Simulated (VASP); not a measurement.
# CaSe: supercell bands unfolded

CaSe, Fm-3m (no. 225), 16 atoms in the cell. PBE, bands of a supercell unfolded onto the primitive cell; PAW potentials Se, Ca_sv (PBE set).

## Input

INCAR.step1:
```
SYSTEM = CaSe
PREC     = Accurate       ! precision mode
ENCUT    = 450            ! plane-wave cutoff, eV
EDIFF    = 1E-6           ! SCF threshold, eV
ISMEAR   = 0              ! smearing method
SIGMA    = 0.02           ! smearing width, eV
LASPH    = .TRUE.         ! aspherical terms in the spheres
LREAL    = .FALSE.        ! projectors in reciprocal space
ALGO     = Normal         ! electronic algorithm
NELM     = 120            ! most SCF steps
LWAVE    = .FALSE.        ! write WAVECAR
LCHARG   = .FALSE.        ! write CHGCAR
NBANDS   = 15             ! bands
KPAR     = 2            
GGA      = PE             ! functional
```

INCAR.step2, as INCAR.step1 but for:
```
- LREAL = .FALSE.
- LWAVE = .FALSE.
- NBANDS = 15
- KPAR = 2
+ LREAL = Auto
+ LWAVE = .TRUE.
+ NBANDS = 78
+ NCORE = 4
```

INCAR.step3, as INCAR.step2 but for:
```
- NELM = 120
- LWAVE = .TRUE.
- NCORE = 4
+ NELM = 3
+ ISTART = 1
+ LWAVE = .FALSE.
+ LKPROJ = .TRUE.
+ NPAR = 1
```

KPOINTS.step1:
```
k-points
0
Gamma
  6 6 6
```

KPOINTS.step2:
```
k-points
0
Gamma
  3 3 3
```

POSCAR.prim:
```
CaSe
1.0
    0.0000000000      2.9560000000      2.9560000000
    2.9560000000      0.0000000000      2.9560000000
    2.9560000000      2.9560000000      0.0000000000
Se Ca
1 1
Direct
    0.5000000000      0.5000000000      0.5000000000
    0.0000000000      0.0000000000      0.0000000000
```

POSCAR.step1:
```
CaSe
1.0
    0.0000000000      2.9560000000      2.9560000000
    2.9560000000      0.0000000000      2.9560000000
    2.9560000000      2.9560000000      0.0000000000
Se Ca
1 1
Direct
    0.5000000000      0.5000000000      0.5000000000
    0.0000000000      0.0000000000      0.0000000000
```

POSCAR.step2:
```
CaSe
1.0
    0.0000000000      5.9120000000      5.9120000000
    5.9120000000      0.0000000000      5.9120000000
    5.9120000000      5.9120000000      0.0000000000
Se Ca
8 8
Direct
    0.2500000000      0.2500000000      0.2500000000
    0.2500000000      0.2500000000      0.7500000000
    0.2500000000      0.7500000000      0.2500000000
    0.2500000000      0.7500000000      0.7500000000
    0.7500000000      0.2500000000      0.2500000000
    0.7500000000      0.2500000000      0.7500000000
    0.7500000000      0.7500000000      0.2500000000
    0.7500000000      0.7500000000      0.7500000000
    0.0000000000      0.0000000000      0.0000000000
    0.0000000000      0.0000000000      0.5000000000
    0.0000000000      0.5000000000      0.0000000000
    0.0000000000      0.5000000000      0.5000000000
    0.5000000000      0.0000000000      0.0000000000
    0.5000000000      0.0000000000      0.5000000000
    0.5000000000      0.5000000000      0.0000000000
    0.5000000000      0.5000000000      0.5000000000
```

Commands (each step's output is kept before the next begins):
```
cat potpaw_PBE.64/Se/POTCAR potpaw_PBE.64/Ca_sv/POTCAR > POTCAR
cp INCAR.step1 INCAR
cp KPOINTS.step1 KPOINTS
cp POSCAR.step1 POSCAR
mpirun -np 4 vasp_std > vasp.out
rm WAVECAR CHG
cp INCAR.step2 INCAR
cp KPOINTS.step2 KPOINTS
cp POSCAR.step2 POSCAR
mpirun -np 4 vasp_std > vasp.out
cp INCAR.step3 INCAR
mpirun -np 1 vasp_std > vasp.out
```

## Result

- Gap after unfolding (eV): 2.02
- Smallest direct gap after unfolding (eV): 2.95
- Mean change of the direct gaps against the primitive cell (eV): 0.000

Levels next to the gap by k point of the primitive cell, with the weight of each level there (of the pseudo-orbitals, which aren't normalised, so it needn't be 1 for a state of one k point):

| k point | Highest filled (eV) | Weight | Lowest empty (eV) | Weight | Gap there in the primitive cell (eV) |
|---|---|---|---|---|---|
| (-0.5, -0.5, 0) | 1.52 | 1.05 | 4.48 | 0.91 | 2.95 |
| (-0.333, -0.333, 0) | 1.66 | 1.05 | 4.80 | 0.90 |  |
| (0, 0, 0) | 2.46 | 1.08 | 5.81 | 1.52 | 3.35 |
| (0.167, 0.167, 0) | 2.09 | 1.06 | 5.62 | 0.87 | 3.52 |
| (-0.333, -0.5, 0) | 1.45 | 1.05 | 5.21 | 0.92 |  |
| (0.167, 0, 0) | 2.07 | 1.06 | 6.09 | 1.02 | 4.02 |
| (0.333, 0.167, 0) | 1.68 | 1.05 | 5.71 | 0.90 | 4.03 |
| (0.333, 0.167, -0.5) | 1.27 | 1.06 | 6.03 | 0.89 |  |
| (-0.333, 0.167, -0.5) | 0.95 | 1.11 | 5.78 | 0.90 |  |
| (-0.333, 0, 0) | 1.49 | 1.05 | 6.40 | 1.00 |  |
| (-0.167, 0.167, 0) | 1.64 | 1.05 | 6.58 | 0.88 | 4.94 |
| (0.333, -0.333, 0) | 1.28 | 1.05 | 6.41 | 0.92 |  |
| (0.167, -0.5, 0) | 1.32 | 1.05 | 6.50 | 0.92 |  |
| (-0.333, 0.167, 0) | 1.30 | 1.05 | 6.92 | 0.93 | 5.62 |
| (-0.5, 0, 0) | 1.26 | 1.04 | 6.98 | 1.02 | 5.72 |
| (-0.167, 0.167, -0.5) | 1.12 | 1.06 | 6.90 | 0.86 |  |

VASP 6.6.1 took 48 s on 4 cores (Intel Xeon 6975P-C (Granite Rapids)), a shared host.
